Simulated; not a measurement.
Relaxed sheet of Nb$_{2}$N (a trial structure of the M2X type), cell area A = 8.411 Å²:

```yaml
crystal:
  lattice:
    - [3.11649, 0.00000, 0.00000]
    - [-1.55824, 2.69896, 0.00000]
    - [0.00000, 0.00000, 30.00000]
  periodic: [true, true, false]
  atoms:
    - { symbol: Nb, position: [0.33333, 0.66667, 0.53770] }
    - { symbol: Nb, position: [0.66667, 0.33333, 0.46230] }
    - { symbol: N, position: [0.00000, 0.00000, 0.50000] }
```

These are results of DFT PBE+D3(BJ), scalar-relativistic, plane waves, PAW, not measurements. Cutoff 420 eV; k points 18×18×1 on the computed 3-atom cell (Γ-centred); Gaussian smearing, width 0.10 eV; no spin polarisation. The sheet is isolated along c (Coulomb cut-off).

Under strain along x with y held, atoms relaxed, stress positive in compression; ΔE is the free energy at this smearing, of which the stress is the derivative:

```
strain (%)  σxx (N/m)  σyy (N/m)  ΔE (meV/cell) thickness (Å)
        -2      3.642      0.923          19.07          2.295
        +2     -3.563     -0.978          18.85          2.236
```

(1) Which in-plane elastic constants follow from the stresses?

(2) Do the energies agree?

(3) The unstrained thickness between the outer atoms is 2.262 Å. How does it respond?

Spin polarisation was left out, and a magnetic state may lie lower.

Results:

(1) Central differences over Δε = 0.04 give C11 = 180.1 N/m from the stress along the strain and C12 = 47.5 N/m from the stress across it. The sheet is hexagonal, so C22 = C11: Poisson's ratio is C12/C11 = 0.26, Young's modulus (C11² − C12²)/C11 = 168 N/m and the shear modulus (C11 − C12)/2 = 66.3 N/m.

(2) The second difference [ΔE(−ε) + ΔE(+ε)]/(A·ε²) = (19.07 + 18.85) meV/(8.411 Å² × 0.0004) × 16.02 N/m per eV/Å² = 180.6 N/m should equal C11 = 180.1 N/m; they differ by 0.2 %, so the two routes agree. The stress in compression and in tension differ in size because of the third-order constants.

(3) d ln t/dε = (2.236 − 2.295)/(2.262 × 0.04) = -0.65: the sheet thins as it is stretched, as its bonds turn towards the plane.

The Nb₂N sheet resists in-plane stretching and shear, with only moderate coupling between the two in-plane directions. This stiffness probably comes from polar-covalent Nb 4d–N 2p bonds, helped by metallic Nb–Nb bonding through the remaining d electrons. The stress along the strain is larger in compression, as expected when shortened bonds meet steeper repulsion, but the transverse stress is slightly larger in tension, so the anharmonicity is not a uniform softening on stretching.

The thickness response of -0.65 is weaker than rigid Nb–N bonds would give in this geometry. The bonds must therefore lengthen as well as tilt, and the sheet does not behave as a simple hinge. Because y is held, this value is not an out-of-plane Poisson's ratio; free lateral contraction would reduce the thinning. The positive shear modulus and C11 > C12 support stability against small homogeneous in-plane strains, but not against phonon distortions at finite wavevector or decomposition into other phases.

Wall-clock times with 3 atoms in the input, where recorded: PBE+D3(BJ) cell relaxation, 76 s; PBE+D3(BJ) relaxation (3 runs), 2.2 to 2.8 min each. They ran on one thread of Intel Xeon Platinum 8259CL (Skylake/Cascade Lake). Launch command: `dft run input.yaml --threads 1 --pin off --max-ram 2560MiB --backend cpu --events-out ev --progress --plain --runs-dir out`. The times give a sense of scale, and aren't a controlled comparison. The hosts were shared with other jobs. The program was a development build.
